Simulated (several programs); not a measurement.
# SiS2 (1T monolayer) from semi-empirical methods to plane-wave DFT

SiS2 (1T monolayer), relaxed with r2SCAN in the unnamed code, was computed with several methods. The sheet's in-plane cell has a = 3.288 Å, b = 3.288 Å (γ = 120.0°), and its outermost atoms lie 2.62 Å apart along the normal. Si has 6 S at 2.31 Å; S has 3 Si at 2.31 Å. No spin polarisation and no zero-point or thermal motion; the cell was built from a prototype and may be hypothetical.

```
Si S
1.0
     3.28818    0.00000    0.00000
    -1.64409    2.84765    0.00000
     0.00000    0.00000   28.98311
Si S
1 2
Direct
  0.00000 0.00000 0.31053
  0.33333 0.66667 0.35577
  0.66667 0.33333 0.26529
```
Periodic in the plane only; c spans the vacuum.

Gaps and times are for a single point on this cell. Times are rough, from shared hosts (AMD EPYC 7R13 Processor; Arm Neoverse V2; NVIDIA H100 80GB HBM3), and each method has its own mesh and cell size. PM6 (MOPAC), PM7 (MOPAC), GFN1-xTB (tblite), GFN2-xTB (tblite) treat a cluster of cells at its zone centre, which samples few k points: where these miss a band edge, the gap comes out too large for that reason alone. Gaps from k meshes are read at a limited set of points (mesh, symmetry points, PBE's band edges), so each method's own least gap may be somewhat smaller. xTB and the PM methods were fitted mostly to molecules, and can miss a solid's gap by electronvolts. Minimal bases can be far off for gaps. Times of the plane-wave ladder aren't listed, since it ran on unlike processors and cards. GLLB-SC's gap includes the derivative discontinuity. d marks a direct gap, i an indirect one (no mark: not told apart), a dash a value that wasn't computed or didn't pass its checks.

```
                              method              kind  gap (eV)  atoms computed  processor time
                   GFN1-xTB (tblite)     tight binding      4.96         cluster               –
                   GFN2-xTB (tblite)     tight binding      3.33         cluster               –
light PBE (260 eV and a coarse mesh)  light plane-wave    1.43 i               3           1.5 s
                         PM6 (MOPAC)    semi-empirical      6.03         cluster               –
                         PM7 (MOPAC)    semi-empirical      5.57         cluster               –
                                 LDA         semilocal    1.28 i               3               –
              PBE/single zeta (GPAW)       small basis    2.05 i               3               –
                                 PBE         semilocal    1.43 i               3               –
                                PBE0            hybrid    3.00 i               3               –
                              r2SCAN         semilocal    1.80 i               3               –
                               HSE06            hybrid    2.29 i               3               –
                             r2SCANh            hybrid    2.35 i               3               –
                        Hartree-Fock    exact exchange    8.43 i               3               –
                      GLLB-SC (GPAW)   model potential      2.67               3               –
```

Against HSE06 (2.29 eV) and with closed or daggered gaps left aside, the nearest gap at the points sampled is that of r2SCANh (+0.06 eV) and the farthest that of Hartree-Fock (+6.14 eV). HSE06 is only a yardstick of convenience, and nearness to it can be luck.
